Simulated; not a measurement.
All numbers below come from DFT PBE, scalar-relativistic, plane waves, PAW. Settings: cutoff 420 eV, Γ-centred meshes spaced at most about 0.3 Å⁻¹, and about 0.25 Å⁻¹ or finer for metals (2π included), Gaussian smearing. Spin is collinear.

These are static total energies at zero pressure.

Compare these two cells of SrAlO4, each relaxed at this level.

A. (parallel moments up to 0.3 μB)

```
CELL_PARAMETERS angstrom
3.26216 -2.04674 0.00000
3.26216 2.04674 0.00000
-2.21995 0.00000 5.89678
ATOMIC_POSITIONS crystal
Sr 0.00000 0.00000 0.50000
Al 0.50000 0.50000 0.00000
O 0.59807 0.59807 0.30921
O 0.50000 0.00000 0.00000
O 0.40193 0.40193 0.69079
O 0.00000 0.50000 0.00000
```

B. (parallel moments up to 0.2 μB)

```
CELL_PARAMETERS angstrom
4.63247 0.00000 0.00000
0.00000 3.15140 0.00000
-0.26859 0.00000 4.93002
ATOMIC_POSITIONS crystal
Sr 0.00000 0.00000 0.00000
Al 0.50000 0.50000 0.50000
O 0.09456 0.50000 0.39151
O 0.90544 0.50000 0.60849
O 0.46675 0.00000 0.73476
O 0.53325 0.00000 0.26524
```

Question: Which would you expect to be lower, and how large is the difference?

Answer: B is lower, by 87 meV/atom. A has space group C2/m (No. 12), 13.1 Å³/atom and no gap on its mesh; B has space group P2/m (No. 10), 12.0 Å³/atom and no gap. Counting O atoms around Al and Sr (those within 1.25 times the shortest such distance or 1.15 times the sum of covalent radii, 1.27 where that leaves under three), A has Sr 6, Al 6 and B has Sr 8, Al 6. B holds O–O pairs (shortest 1.42 Å, as in peroxide); in A the shortest O–O distance is 2.05 Å. The denser one is the lower, and pressure would at first widen the difference. Both come from invented guesses. The lowest form computed isn't among them: it has space group P2/c (No. 13), 14.3 Å³/atom and lies 67 meV/atom below the best shown.

Another magnetic order may lie lower. Cells relaxed within their symmetry can be saddle points. Some candidate types were left out of the draw beforehand, so a known form may be missing.
